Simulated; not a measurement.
**K₃SnHF₈ — ³⁹K NMR of the central transition**

Cell: an entry of the Crystallography Open Database (COD), its atoms then relaxed with PBE in this cell.

```cif
data_K3SnHF8
_symmetry_space_group_name_H-M 'C2/c'
_symmetry_Int_Tables_number 15
_cell_length_a 8.7630
_cell_length_b 14.0700
_cell_length_c 6.8280
_cell_angle_alpha 90.000
_cell_angle_beta 93.080
_cell_angle_gamma 90.000
loop_
_atom_site_label
_atom_site_type_symbol
_atom_site_symmetry_multiplicity
_atom_site_Wyckoff_symbol
_atom_site_fract_x
_atom_site_fract_y
_atom_site_fract_z
K1 K 8 f 0.2198 0.1006 0.7954
K5 K 4 e 0.5000 0.8537 0.7500
Sn Sn 4 e 0.5000 0.6819 0.2500
H H 4 b 0.5000 0.0000 0.0000
F11 F 4 e 0.5000 0.5403 0.2500
F13 F 8 f 0.5411 0.6848 0.5406
F17 F 8 f 0.3748 0.0054 0.5368
F21 F 4 e 0.5000 0.8237 0.2500
F23 F 8 f 0.2207 0.1868 0.1955
```

One atom of each set is listed; the run and its k-mesh use a cell of 26 atoms with edges of 8.29, 8.29, 6.83 Å.

All values are calculated (DFT, r2SCAN, plane waves and PAW, scalar-relativistic, 500 eV cutoff, Γ-centred 3×3×4 k-points, Fermi–Dirac smearing 0.02 eV), not measured.

³⁹K has I = 3/2 and Q = 60.30 mb (Pyykkö 2018); at 23.5 T its Larmor frequency is ν₀ = 46.7 MHz. Only the quadrupole interaction is simulated: positions count from each site's isotropic chemical shift, and J coupling is left out, as are shift anisotropy and dipolar coupling, which fast spinning averages.

Simulated pattern of one K site (fast magic-angle spinning, Gaussian broadening 0.8 kHz):

```json
{"offset (kHz)": "-23.94", "height": "0"}
{"offset (kHz)": "-23.12", "height": "2"}
{"offset (kHz)": "-22.31", "height": "11"}
{"offset (kHz)": "-21.49", "height": "15"}
{"offset (kHz)": "-20.67", "height": "16"}
{"offset (kHz)": "-19.85", "height": "17"}
{"offset (kHz)": "-19.04", "height": "17"}
{"offset (kHz)": "-18.22", "height": "18"}
{"offset (kHz)": "-17.40", "height": "19"}
{"offset (kHz)": "-16.59", "height": "20"}
{"offset (kHz)": "-15.77", "height": "22"}
{"offset (kHz)": "-14.95", "height": "23"}
{"offset (kHz)": "-14.13", "height": "26"}
{"offset (kHz)": "-13.32", "height": "34"}
{"offset (kHz)": "-12.50", "height": "62"}
{"offset (kHz)": "-11.68", "height": "89"}
{"offset (kHz)": "-10.86", "height": "100"}
{"offset (kHz)": "-10.05", "height": "69"}
{"offset (kHz)": "-9.23", "height": "54"}
{"offset (kHz)": "-8.41", "height": "46"}
{"offset (kHz)": "-7.60", "height": "41"}
{"offset (kHz)": "-6.78", "height": "37"}
{"offset (kHz)": "-5.96", "height": "34"}
{"offset (kHz)": "-5.14", "height": "32"}
{"offset (kHz)": "-4.33", "height": "30"}
{"offset (kHz)": "-3.51", "height": "28"}
{"offset (kHz)": "-2.69", "height": "27"}
{"offset (kHz)": "-1.87", "height": "25"}
{"offset (kHz)": "-1.06", "height": "24"}
{"offset (kHz)": "-0.24", "height": "17"}
{"offset (kHz)": "0.58", "height": "2"}
{"offset (kHz)": "1.39", "height": "0"}
```

(1) Which |C_Q| and η does the pattern imply?

Answers

(1) The pattern spans 22.7 kHz before broadening and its centre of gravity is at -10.3 kHz, which fixes P_Q; the places of the horns and steps fix η. That gives P_Q = 4.40 MHz, |C_Q| = 3.82 MHz and η = 0.99, the values that the calculation gives site K5 (8 F at 2.52–3.03 Å; also 2 F at 3.44 Å). The other sites have |C_Q| = 2.98 MHz. The sign of C_Q can't be read from the pattern.

The largest force is 0.4 eV/Å, so the atoms aren't at the calculated equilibrium and relaxing them would move these values.

The run behind this (26 atoms in its input) took 2.4 min of wall time on one thread of Arm Neoverse V2. Launch command: `dft run input.yaml --threads 1 --pin off --max-ram 3072MiB --backend cpu --events-out ev --progress --plain --runs-dir out`. The host was shared, so the time is rough. The program was a development build.
